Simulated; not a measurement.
ScBi (honeycomb monolayer), relaxed with r2SCAN: 5 runs in a PAW code, each a construction of maximally localised Wannier functions. The sheet's in-plane cell has a = 4.867 Å, b = 4.867 Å (γ = 120.0°), and its outermost atoms lie 0.00 Å apart along the normal. Around Sc lie 3 Bi at 2.81 Å; around Bi lie 3 Sc at 2.81 Å. (Calculated; non-magnetic; the phase may be known or hypothetical.)

```
Sc Bi
1.0
     4.86689    0.00000    0.00000
    -2.43344    4.21485    0.00000
     0.00000    0.00000   24.60000
Sc Bi
1 1
Cartesian
  0.0000 2.8099 8.2000
  2.4334 1.4049 8.2000
```
Two periodic directions, a and b.

Windows count from the top of the filled bands; a dash means that no such window was set (without an outer window there is no disentanglement). Rows marked drawn have settings drawn at random (some not listed).

```csv
functional,SCF mesh,trial orbitals,functions,mesh,window (eV),frozen (eV),settings,Ω total (Å²),Ω invariant (Å²),largest spread (Å²),least projectability,"interpolation miss of the model's filled bands (eV, to the nearest computed level)"
PBE,6×6×1,"Bi s, Bi p",4,6×6×1,–,–,chosen,12.32,10.94,4.01,0.72,0.004
PBE,6×6×1,Bi p,3,6×6×1,–,–,chosen,12.35,12.08,4.35,0.72,0.004
r2SCAN,6×6×1,"Bi s, Bi p",4,6×6×1,–,–,chosen,11.87,10.49,3.85,0.74,0.003
PBE+SOC,6×6×1,"Bi s, Bi p",8,6×6×1,–,–,chosen,24.70,21.88,4.02,0.66,–
PBE,6×6×1,Bi p,3,6×6×1,-14.3 to +11.5,–,drawn,7.50,7.48,2.51,0.89,–
```

Only the levels marked +SOC include spin-orbit coupling.

Cost: 5 timed runs behind this (inputs of 2 atoms) needed 13 to 33 s of wall time each (median 22 s), on one NVIDIA H100 GPU, with 2 threads of AMD EPYC 7R13 (Zen 3). The hosts were shared, so the times are rough. The program was a development build.
